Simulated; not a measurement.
Level of theory: DFT PBE, scalar-relativistic, plane waves, PAW. The final run on the 10-atom cell used 420 eV, a Γ-centred 18×18×18 mesh, 0.10 eV smearing and no spin polarisation.

Formation energies are uncorrected and count from the elements' standard states at the same level.

Q: Give a relaxed trial structure of a tetragonal metal that holds Ta and 2 more elements, with a formation energy near −1.23 eV/atom and about 10 Å³ per atom, in a cell of 10 atoms. Its symmetry should be I4/mmm (No. 139).

A: Ta3Ti2N5, space group I4/mmm (No. 139). Ti is surrounded by 6 N at 2.18–2.22 Å, 8 Ta at 2.95–3.11 Å and 4 Ti at 3.08 Å; Ta on a site of symmetry 4/mmm has 6 N at 2.11–2.18 Å, 4 Ta at 3.08 Å and 8 Ti at 3.11 Å; Ta on a site of symmetry 4mm has 6 N at 2.10–2.29 Å, 4 Ti at 2.95 Å and 4 Ta at 3.08 Å; N on a site of symmetry 4mm has 5 Ta at 2.19–2.29 Å and 1 Ti at 2.22 Å; 2 more sites not described.

```xyz
10
Lattice="-1.5393 1.5393 10.9478 1.5393 -1.5393 10.9478 1.5393 1.5393 -10.9478" Properties=species:S:1:pos:R:3 pbc="T T T"
Ti    0.0000    0.0000   19.6770
Ti    0.0000    0.0000    2.2187
Ta    0.0000    0.0000   10.9478
Ta    0.0000    0.0000   15.1609
Ta    0.0000    0.0000    6.7348
N     0.0000    0.0000   17.4547
N     0.0000    0.0000    8.8367
N     0.0000    0.0000    0.0000
N     0.0000    0.0000   13.0590
N     0.0000    0.0000    4.4410
```

- Volume per atom: 10.38 Å³
- Density: 11.34 g/cm³
- Formation energy: −1.23 eV/atom
- Gap on the 18×18×18 mesh of the 10-atom cell: 0 eV (a metal)

The structure comes from a generated guess, relaxed at this level; another structure or a mixture of phases may lie lower. Other answers may fit too; this one was computed.

These runs have no spin–orbit coupling, which can matter for Ta. A structure relaxed within its symmetry needn't be a true minimum.

Wall-clock times with 10 atoms in the input, where recorded: PBE single point, 58 s; PBE cell relaxation (2 runs), 3.3 to 7.1 min each. They ran on 4 threads of Arm Neoverse V1. Launch command: `dft run input.yaml --threads 4 --pin off --max-ram 8192MiB --backend cpu --events-out ev --progress --plain --runs-dir out`. Each time covers all that its run computed. The hosts were shared, and the program was a development build.
